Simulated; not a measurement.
The calculation used DFT PBE, scalar-relativistic, plane waves, PAW. Cutoff 420 eV, Γ-centred meshes of about 0.25 Å⁻¹ or finer for metals and 0.3 Å⁻¹ for insulators (2π included), Gaussian smearing. No spin polarisation.

These are static total energies at zero pressure.

Two relaxed structures of MgNb2O5:

A.

Space group C2/m (No. 12). a = 7.652 Å, b = 3.083 Å, c = 7.405 Å, α = 90.00°, β = 101.34°, γ = 90.00°
```json
{"atom": "Mg", "site": "2d", "symmetry": "2/m", "x": "0.0000", "y": "0.5000", "z": "0.5000"}
{"atom": "Nb", "site": "4i", "symmetry": "m", "x": "0.6237", "y": "0.0000", "z": "0.1457"}
{"atom": "O", "site": "4i", "symmetry": "m", "x": "0.8271", "y": "0.5000", "z": "0.1463"}
{"atom": "O", "site": "4i", "symmetry": "m", "x": "0.8955", "y": "0.0000", "z": "0.6420"}
{"atom": "O", "site": "2a", "symmetry": "2/m", "x": "0.0000", "y": "0.0000", "z": "0.0000"}
```

B.

Space group Cmcm (No. 63). a = 4.085 Å, b = 9.548 Å, c = 10.281 Å, α = 90.00°, β = 90.00°, γ = 90.00°
```csv
atom,site,symmetry,x,y,z
Mg,4c,m2m,0.5000,0.3066,0.2500
Nb,8f,m..,0.0000,0.1550,0.0577
O,8f,m..,0.5000,0.4505,0.1088
O,8f,m..,0.5000,0.1722,0.4199
O,4c,m2m,0.5000,0.2674,0.7500
```

Problem. Which is lower in energy, and by how much?

Solution. B is lower, by 264 meV/atom. A has space group C2/m (No. 12), 10.7 Å³/atom and a gap of 0.78 eV on its mesh; B has space group Cmcm (No. 63), 12.5 Å³/atom and no gap. Counting O atoms around Mg and Nb (those within 1.25 times the shortest such distance or 1.15 times the sum of covalent radii, 1.27 where that leaves under three; a plus sign parts nearer from farther groups), A has Mg 4, Nb 2+6 and B has Mg 6, Nb 6. The lower one is the more open, so pressure narrows the difference. Both come from trial cells of a structure search.

Kohn–Sham gaps at this level usually fall short of measured ones. Cells relaxed within their symmetry can be saddle points.

Timing: of two of the runs behind this (PBE cell relaxation; inputs of 8 to 16 atoms), the shorter took 3 min of wall time and the longer 4.1 min, on one thread of Intel Xeon Platinum 8259CL (Skylake/Cascade Lake). Launch command: `dft run input.yaml --threads 1 --pin off --max-ram 2560MiB --backend cpu --events-out ev --progress --plain --runs-dir out`. The hosts were shared with other jobs. The program was a development build.
